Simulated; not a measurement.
# NbC2 polymorphs, one row open

The calculation used an electronic-structure code, DFT PBE, scalar-relativistic, plane waves, PAW. All cells share a 420 eV cutoff and Γ-centred k meshes spaced about 0.3 Å⁻¹ or finer (0.25 for metals, 2π included). No spin polarisation.

All energies are static (0 K, no zero-point motion). Rows are sorted by volume; energies count from the lowest form computed. Coordination counts C atoms around Nb (those within 1.25 times the shortest such distance or 1.15 times the sum of covalent radii).

```csv
row,form,source,atoms,coordination,V (Å³/atom),gap on mesh (eV),ΔE (meV/atom)
1,I4/mcm,invented,6,Nb 8,9.9,0,129
2,"CaC2 type, I4/mmm",invented,3,Nb 10,10.1,0,209
3,Immm,invented,3,Nb 8,10.7,0,?
4,R-3m,invented,3,Nb 6,11.3,0,176
5,P-6m2,invented,3,Nb 6,11.4,0,145
6,C2/c,invented,6,Nb 6,14.0,0,0
```

The cell of row 3:

```
Nb C
1.0
    -1.53672    2.26353    2.30171
     1.53672   -2.26353    2.30171
     1.53672    2.26353   -2.30171
Nb C
1 2
Direct
  0.00000 0.00000 0.00000
  0.35246 0.85246 0.50000
  0.64754 0.14754 0.50000
```

Question: How far above the lowest form does the open row lie?

Answer: 146 meV/atom, which puts it level, within the accuracy, with row 5 and below row 4. Counting C atoms around Nb, row 3 has Nb 8 and the lowest form (row 6) has Nb 6. Row 3 and the lowest form (row 6) both hold C–C pairs.

An observed structure of this formula, if there is one, may be missing.

For metals, differences of a few meV/atom aren't resolved. Cells relaxed within their symmetry can be saddle points. Some types were kept out of the candidates beforehand, so the set may lack a known form.

Wall times, where recorded: PBE cell relaxation (12 runs, 3 to 6 atoms), 9.9 to 45 s each on one thread; PBE phonon run, 2.4 min on 3 threads. They ran on Intel Xeon 6975P-C (Granite Rapids). Launch command of the longest: `dft run input.yaml --threads 3 --pin off --max-ram 7680MiB --backend cpu --events-out ev --progress --plain --runs-dir out`. Each time covers all that its run computed. The hosts were shared, so the times are rough. The program was a development build.
